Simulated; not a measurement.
## HfAs in the CsCl-type structure

Method: PBEsol, scalar-relativistic; no spin polarisation; PAW, 420 eV, 10×10×10 k-mesh, Gaussian smearing of 0.05 eV. The datasets are the program's generated set soft_2.

```xyz
2
Lattice="3.2946 0.0000 0.0000 0.0000 3.2946 0.0000 0.0000 0.0000 3.2946" Properties=species:S:1:pos:R:3 pbc="T T T"
Hf    0.0000    0.0000    0.0000
As    1.6473    1.6473    1.6473
```

The structure was built from a prototype; whether the compound forms in it isn't claimed.

The run above is the reference. The same cell was run again with other input settings; several of them aren't fit for production, so the rows show the settings' effect and aren't properties of the material.

| keys changed | outcome | ΔE (meV/atom) | P (GPa) | gap on the mesh (eV) | cell moment (μB) | largest force component (eV/Å) | SCF iterations | rough core-seconds | new warnings |
| --- | --- | --- | --- | --- | --- | --- | --- | --- | --- |
| none (reference) | converged | 0.0 | 0.0 | metal | – | 0.000 | – | – | – |
| hamiltonian.dispersion: "d3bjatm"; scf.n_extra_bands: 1 | converged | – | -4.2 | metal | – | 0.000 | 6 | 1.6 | – |
| hamiltonian.hubbard: {"sites": [{"species": "Hf", "l": "d", "u_eff": 5.0}], "double_counting": "amf"}; scf.occupations.width: 0.05 → null; scf.occupations.method: "gaussian" → "tetrahedron_uncorrected"; scf.eigensolver.kind: "davidson" | converged | – | 0.6 | metal | – | 0.000 | 10 | 4 | band table not solved further; filled band counts differ across k points |
| scf.occupations.width: 0.05 → 0.3; kpoints.mp_grid.grid: [10, 10, 10] → [12, 12, 12] | converged | 1.0 | 0.3 | metal | – | 0.000 | 6 | 2.9 | – |
| hamiltonian.xc: "pbesol" → "pbe"; hamiltonian.dispersion: "d3bj" | converged | – | 0.5 | metal | – | 0.000 | 7 | 2.4 | – |
| scf.mixing.preconditioner: "resta"; basis.ecutrho_ratio: 4 → 9 | converged | 0.0 | 0.0 | metal | – | 0.000 | 6 | 2.5 | – |
| scf.mixing.preconditioner: "kerker_dos" | converged | 0.0 | 0.0 | metal | – | 0.000 | 6 | 2.5 | – |

ΔE is the energy with the smearing extrapolated to zero. It is left out where the change alters the Hamiltonian or the spin treatment. The varied runs start from atomic densities (corrected by the program's trained start where that serves), with the default search for lower states unless a row changes it.

Task: What happens with these changes: basis.ecutrho_ratio: 4 → 8; hamiltonian.xc: "pbesol" → "pbe"; scf.n_extra_bands: 1?

Result: outcome converged, P (GPa) 5.5, gap on the mesh (eV) metal, largest force component (eV/Å) 0.000, SCF iterations 7, rough core-seconds 2.5.

Changing scf.mixing.preconditioner only steers the path to self-consistency, so the energy stays within 0.5 meV/atom.

In «hamiltonian.xc: "pbesol" → "pbe"; hamiltonian.dispersion: "d3bj"» the pressure rises though a dispersion correction pulls inward, so the other changes outweigh it.

The pair part of a dispersion correction pulls inward (a three-body part mostly pushes out), and in metals and ionic crystals with large ions it often overbinds.

2 further runs (cut off, refused for memory, with changed atoms or starts, or in doubt) are left out.

Of the reference: Scalar-relativistic only: spin–orbit splittings of the heavy atoms' levels are missing. The cell is a metal with an odd number of electrons, and spin polarisation wasn't tried.
